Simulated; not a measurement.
**LaHg₂ (AlB2-type structure)**

Level of theory: DFT, PBE, scalar-relativistic, no spin polarisation; plane waves to 420 eV with PAW datasets, 10×10×8 k-mesh, Gaussian smearing of 0.05 eV. The datasets are the program's generated set soft_2.

```
La Hg
1.0
     5.09486    0.00000    0.00000
    -2.54743    4.41228    0.00000
     0.00000    0.00000    3.59204
La Hg
1 2
Direct
  0.00000 0.00000 0.00000
  0.33333 0.66667 0.50000
  0.66667 0.33333 0.50000
```

The start was a prototype's sites filled with these elements; the Crystallography Open Database holds the compound in this structure.

The cell has space group P6/mmm (read at 0.01 Å). In it the stress is 0.01, 0.01, 0.00, 0.00, 0.00, 0.00 GPa and the largest force component 0.000 eV/Å. Each change below starts from this cell, without further relaxation. Stress is in GPa, positive in compression, in the order xx, yy, zz, yz, xz, xy; energies are counted from the cell above and are free energies with the smearing's entropy, which match forces and stress in a metal.

**Question.** One atom was moved along a Cartesian axis, and these forces appeared. Which atom, and about how far?
```
atom  Fx (eV/Å)      Fy     Fz
 La1      0.000  -0.057  0.000
 Hg2      0.000   0.029  0.000
 Hg3      0.000   0.028  0.000
```

**Answer.** Atom 1 (La) is moved by 0.02 Å along y; the energy changes by 0.6 meV per cell.

**Question.** What happens when atom 2 (Hg) is moved by 0.12 Å along x?

**Answer.** The energy changes by 36.5 meV per cell, and the force on it along the shift is -0.616 eV/Å (−F/u = 5.13 eV/Å²). Stress: 0.47, 0.26, 0.14, 0.00, 0.00, -0.34.
```tsv
atom	Fx (eV/Å)	Fy	Fz
La1	0.177	0.021	0.000
Hg2	-0.616	0.045	0.000
Hg3	0.439	-0.066	0.000
```
In a harmonic crystal the energy would rise by −½F·u = ½ × 5.13 × 0.12² eV = 36.9 meV, which matches.

**Question.** What stress follows from an engineering strain of 3 % in zz, atoms carried along?

**Answer.** -1.05, -1.05, -1.21, 0.00, 0.00, 0.00 GPa; the energy changes by 10.9 meV per cell.
The change of the stress over the strain gives a clamped-atom stiffness of about 40 GPa for this component, a secant value that lies under the elastic constant in tension and over it in compression, by several per cent for each per cent of strain.
In a harmonic crystal the energy would rise by V(½Cε² − σ₀ε), with σ₀ the stress of the unstrained cell, = 9.1 meV, close to the run's value; the rest has the sign of the anharmonic part, which a secant stiffness overstates.

**Question.** What stress follows from an engineering strain of 2 % in xy, atoms carried along?

**Answer.** 0.07, 0.04, 0.01, 0.00, 0.00, -0.67 GPa; the energy changes by 3.4 meV per cell.
```tsv
atom	Fx (eV/Å)	Fy	Fz
La1	0.000	0.000	0.000
Hg2	-0.027	0.002	0.000
Hg3	0.027	-0.002	0.000
```
The change of the stress over the strain gives a clamped-atom stiffness of about 34 GPa for this component.
In a harmonic crystal the energy would rise by V(½Cε² − σ₀ε), with σ₀ the stress of the unstrained cell, = 3.4 meV, which matches.

**Question.** All atoms and the cell are disturbed at random:
```xyz
3
Lattice="5.0126 -0.0105 -0.0294 -2.5154 4.4409 0.0642 -0.0207 0.0403 3.5592" Properties=species:S:1:pos:R:3 pbc="T T T"
La    0.0011   -0.0401    0.1896
Hg   -0.0756    3.0855    1.7644
Hg    2.5509    1.4251    1.6399
```
Give the energy change, the stress and the forces.

**Answer.** 221.2 meV per cell; stress 3.60, 3.21, 1.74, -0.70, 0.44, 0.17 GPa.
```
atom  Fx (eV/Å)      Fy      Fz
 La1     -0.082   0.243  -0.709
 Hg2      0.465  -0.987   0.337
 Hg3     -0.383   0.745   0.372
```

**Question.** All atoms and the cell are disturbed at random:
```xyz
3
Lattice="5.1332 -0.0144 0.0240 -2.5791 4.3935 -0.0318 0.0169 -0.0161 3.6345" Properties=species:S:1:pos:R:3 pbc="T T T"
La   -0.0545    0.0141   -0.0243
Hg    0.0074    2.9132    1.8325
Hg    2.6182    1.4357    1.8185
```
Give the energy change, the stress and the forces.

**Answer.** 19.6 meV per cell; stress -0.72, 0.10, -0.56, 0.15, -0.13, 0.26 GPa.
| atom | Fx (eV/Å) | Fy | Fz |
| --- | --- | --- | --- |
| La1 | 0.215 | -0.061 | 0.069 |
| Hg2 | 0.065 | -0.025 | -0.052 |
| Hg3 | -0.280 | 0.087 | -0.017 |

No spin–orbit coupling, a notable omission for heavy elements. The relaxed cell is 4 % larger in volume than the cell of this structure in the Crystallography Open Database (25.83 Å³/atom, 1951).

Cost: 7 timed runs behind this (PBE single point; inputs of 3 atoms) took 7.6 to 78 s of wall time each (median 47 s), on 2 threads of Arm Neoverse N1. Launch command: `dft run input.yaml --threads 2 --pin off --max-ram 2662MiB --backend cpu --events-out ev --progress --plain --runs-dir out`. The hosts were shared, so the times are rough. The program was a development build.
